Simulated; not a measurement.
**Formation energy of ThSb, relaxed from a wurtzite start to space group P6_3/mmc (read at 0.02 Å)**

Method: PBE, scalar-relativistic; no spin polarisation; PAW, 420 eV, Γ-centred 8×8×6 mesh, 0.05 eV Gaussian smearing; PAW files: the program's generated set soft_2.

This is a trial structure; measured cells of the compound in the Crystallography Open Database are in space group Fm-3m (rock salt).

It takes space group P6_3/mmc (No. 194, hexagonal). Conventional cell: a = 5.429 Å, b = 5.429 Å, c = 6.278 Å, α = 90.00°, β = 90.00°, γ = 120.00°. Around Th (site symmetry -6m2) lie 5 Sb at 3.13 to 3.14 Å. Around Sb (site symmetry -6m2) lie 5 Th at 3.13 to 3.14 Å. (Neighbours are counted to 15 % beyond the shortest distance.)

The elements were computed in their standard states with the same datasets, cutoff and functional (metals past bismuth relaxed, though not below 94.5 % of their measured volumes, the rest of the way estimated from pressure and bulk modulus). Total energies depend on the potentials used, so only differences within one code and one set of settings carry meaning.

Energy of the relaxed cell (4 atoms, smearing extrapolated to zero): -39438.288 eV. Elements, in eV/atom: Th -13233.677, Sb -6484.489.

Problem. What is the formation energy?

Solution. [-39438.288 − (2 × -13233.677 + 2 × -6484.489)] / 4 = -0.49 eV/atom, or -47 kJ per mole of atoms.

The value is for 0 K, without zero-point energy. A negative value shows stability against the elements alone, not against other compounds or structures.

A formal count (Th⁴⁺, Sb³⁻) leaves 1 electron a formula unit beyond the anions' closed shells. It goes into the bands above the anion p states, which fits the metal found.

No spin–orbit coupling, a notable omission for heavy elements.

Wall times with 4 atoms in the input, where recorded: PBE fixed-volume relaxation (7 runs), 19 to 24 s each; PBE single point, 38 s. They ran on 2 threads of Arm Neoverse V2. Launch command: `dft run input.yaml --threads 2 --pin off --max-ram 3072MiB --backend cpu --events-out ev --progress --plain --runs-dir out`. The times give a sense of scale, and aren't a controlled comparison. The hosts were shared, so the times are rough. The program was a development build.
